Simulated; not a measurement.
# YHg with and without relativity

```
Y Hg
1.0
     3.72731    0.00000    0.00000
     0.00000    3.72731    0.00000
     0.00000    0.00000    3.72731
Y Hg
1 1
Cartesian
  1.8637 1.8637 1.8637
  0.0000 0.0000 0.0000
```

The cell comes from a relaxation on PAW files under the same functional, begun from a database entry that needn't be the ground state.

All-electron LAPW under PBE, with a Γ-centred 11×11×11 k mesh, Fermi–Dirac smearing of 0.05 eV, no spin polarisation. The basis error target is 0.5 meV/atom. The same cell is solved at each level of relativity (Schrödinger's equation, the scalar-relativistic one, Dirac's), and each level may then relax the cell.

The elements are taken as Hg alpha-Hg, Y hcp, each relaxed on PAW files under the same functional and computed by the same method as the compound; zero-point and thermal terms are left out. Formation energies keep the scalar-relativistic cells of compound and elements, so at the other levels neither side is at rest.

```json
{"level": "scalar-relativistic", "P at the cell (GPa)": "-0.01", "gap (eV)": "0.00", "ΔE(formation) at the fixed cells (eV/atom)": "-0.531", "relaxed V (Å³/atom)": "25.89"}
{"level": "non-relativistic", "P at the cell (GPa)": "7.35", "gap (eV)": "0.00", "ΔE(formation) at the fixed cells (eV/atom)": "-0.320", "relaxed V (Å³/atom)": "28.86"}
{"level": "with spin–orbit coupling", "P at the cell (GPa)": "?", "gap (eV)": "0.00", "ΔE(formation) at the fixed cells (eV/atom)": "-0.601", "relaxed V (Å³/atom)": "25.63"}
```

(1) Give the missing entry: row "with spin–orbit coupling", column "P at the cell (GPa)".

(2) Does scalar relativity shrink or swell this crystal?

(3) How do the Löwdin populations move when relativity is switched off?

## Answers

(1) -0.69.

(2) It shrinks it by 10.3 % in volume against the non-relativistic cell.

(3) Y 4d 2.42 → 2.56, Hg 6s 1.29 → 1.13, Hg 5d 9.86 → 9.90 electrons an atom. The projections hold only the shells that the free atoms fill, so charge of other character is partly counted to these shells and partly left out.

Run times: 6 timed runs behind this (inputs of 2 atoms) took 24 s to 8.6 min of wall time each (median 45 s), on one thread of Arm Neoverse V2. Launch command: `dft run input.yaml --threads 1 --pin off --max-ram 2048MiB --backend cpu --events-out ev --progress --plain --runs-dir out`. The hosts were shared with other jobs. The program was a development build.
